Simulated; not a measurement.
## TaP₂: rattling a relaxed structure

The structure comes from a proposed guess, relaxed at this level; another structure or a mixture of phases may lie lower.

All numbers below come from DFT PBE, scalar-relativistic, plane waves, PAW. Settings: cutoff 420 eV, Γ-centred mesh 10×10×6 on the computed 6-atom cell, Gaussian smearing of 0.10 eV; no spin polarisation.

The cell below (6 atoms, space group Cmc2_1 (No. 36)) is relaxed within its symmetry.

```cif
data_structure
_symmetry_space_group_name_H-M 'P 1'
_symmetry_Int_Tables_number 1
_cell_length_a 5.9827
_cell_length_b 5.9827
_cell_length_c 5.0611
_cell_angle_alpha 90.000
_cell_angle_beta 90.000
_cell_angle_gamma 147.712
_cell_volume 96.77
loop_
_atom_site_label
_atom_site_type_symbol
_atom_site_fract_x
_atom_site_fract_y
_atom_site_fract_z
_atom_site_occupancy
Ta1 Ta 0.91026 0.08974 0.50509 1
Ta2 Ta 0.08974 0.91026 0.00509 1
P1 P 0.70117 0.29883 0.70107 1
P2 P 0.57333 0.42667 0.38384 1
P3 P 0.29883 0.70117 0.20107 1
P4 P 0.42667 0.57333 0.88384 1
```

For the test a repeat of it with 12 atoms (edges 3.33, 5.98, 10.12 Å) was strained at random (σ = 1.5 % a component), the atoms were moved at random (σ = 0.05 Å), and all was relaxed again on a coarse 6×6×2 mesh (in the run’s order of axes) with 0.20 eV smearing, with no symmetry imposed.

Spin–orbit coupling, which can matter for Ta, is left out.

Q: Does it come back?

A: It returns, within 1 meV/atom of the unmoved cell on that mesh and with the same symmetry when read at 0.1 Å. So it is stable against the distortions that fit this cell and that this random move excites. Modes that don't fit the cell aren't tested.

Wall-clock times, where recorded: PBE single point (12 atoms), 19 s; PBE cell relaxation (2 runs, 6 to 12 atoms), 2.2 to 3.8 min each. They ran on one thread of Intel Xeon at 2.7 GHz. Launch command: `dft run input.yaml --threads 1 --pin off --max-ram 2560MiB --backend cpu --events-out ev --progress --plain --runs-dir out`. The times give a sense of scale, and aren't a controlled comparison. The hosts were shared, and the program was a development build.
